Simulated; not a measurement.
**Polymorphs of Ga4SeS**

Level of theory: DFT PBE, scalar-relativistic, plane waves, PAW. Settings: cutoff 420 eV, Γ-centred meshes spaced at most about 0.3 Å⁻¹, and about 0.25 Å⁻¹ or finer for metals (2π included), Gaussian smearing. No spin polarisation.

Energies over the elements count from the elements' standard structures at the same level, with no fitted energy shifts.

These are static total energies at zero pressure. The comparison covers the computed candidates alone. No dispersion correction is applied, so the spacing and binding between layers, chains or molecules are poorly described (P4/mmm at 74.6 Å³/atom), and this can change margins and order among such cells. Kohn–Sham gaps at this level usually fall short of measured ones. The reference forms of S and Se are held partly by dispersion forces, which this level lacks.

Invented guesses were relaxed alike, and ends that match in structure were merged. ΔE counts from the first row. Coordination counts S or Se atoms around Ga (for each partner element, those within 1.25 times its shortest distance or 1.15 times the sum of covalent radii, where it is the nearest in units of that sum or under 1.3; the shortest distance is added where it is long for a bond; a slash parts the counts of unlike sites). The ends were matched against large subsets of the Crystallography Open Database and the Materials Project, so a missing match doesn't prove that a structure is unreported.

```json
{"#": "1", "reached from": "BaSrI4 type (P4/mmm)", "type and space group": "P4/mmm (No. 123)", "atoms": "6", "Å³/atom": "25.1", "coordination": "Ga 4 from 2.9 Å", "ΔE (meV/atom)": "0", "gap on mesh (eV)": "0.00", "in databases": "no match"}
{"#": "2", "reached from": "YInCu4 type (F-43m)", "type and space group": "F-43m (No. 216)", "atoms": "6", "Å³/atom": "20.6", "coordination": "Ga 3 from 3.3 Å", "ΔE (meV/atom)": "174", "gap on mesh (eV)": "0.00", "in databases": "no match"}
{"#": "3", "reached from": "random cell", "type and space group": "F-43m (No. 216)", "atoms": "6", "Å³/atom": "33.6", "coordination": "Ga 1", "ΔE (meV/atom)": "215", "gap on mesh (eV)": "0.74", "in databases": "no match"}
{"#": "4", "reached from": "random cell", "type and space group": "P4/mmm (No. 123)", "atoms": "6", "Å³/atom": "74.6", "coordination": "Ga 1/2", "ΔE (meV/atom)": "350", "gap on mesh (eV)": "0.00", "in databases": "no match"}
```

The lowest: Space group P4/mmm (No. 123), tetragonal, a = 4.375 Å, c = 7.864 Å. Around Ga lie 2 S at 2.89 Å, 2 Se at 2.99 Å and 4 Ga at 3.09 Å; Se is surrounded by 8 Ga at 2.99 Å; S has 8 Ga at 2.89 Å. Its energy over the elements is 0.00 eV/atom. The formation energy is too near zero to say whether this cell lies below the elements. An observed structure of this formula, if there is one, may be missing.

Space group P4/mmm (No. 123). a = 4.375 Å, b = 4.375 Å, c = 7.864 Å, α = 90.00°, β = 90.00°, γ = 90.00°
```
atom  site  symmetry       x       y       z
  Ga    4i      2mm.  0.0000  0.5000  0.2407
  Se    1b     4/mmm  0.0000  0.0000  0.5000
   S    1c     4/mmm  0.5000  0.5000  0.0000
```

The second: Space group F-43m (No. 216), cubic, a = 7.908 Å. Ga has 6 Ga at 2.79–2.80 Å, 3 S at 3.28 Å and 3 Se at 3.28 Å; around Se lie 12 Ga at 3.28 Å and 4 S at 3.42 Å; S has 12 Ga at 3.28 Å and 4 Se at 3.42 Å (long contacts). The shortest distance is 2.89 Å (Ga–S) in the first and 2.79 Å (Ga–Ga) in the second. Cells relaxed within their symmetry can be saddle points. Some candidate types were left out of the draw beforehand, so a known form may be missing.
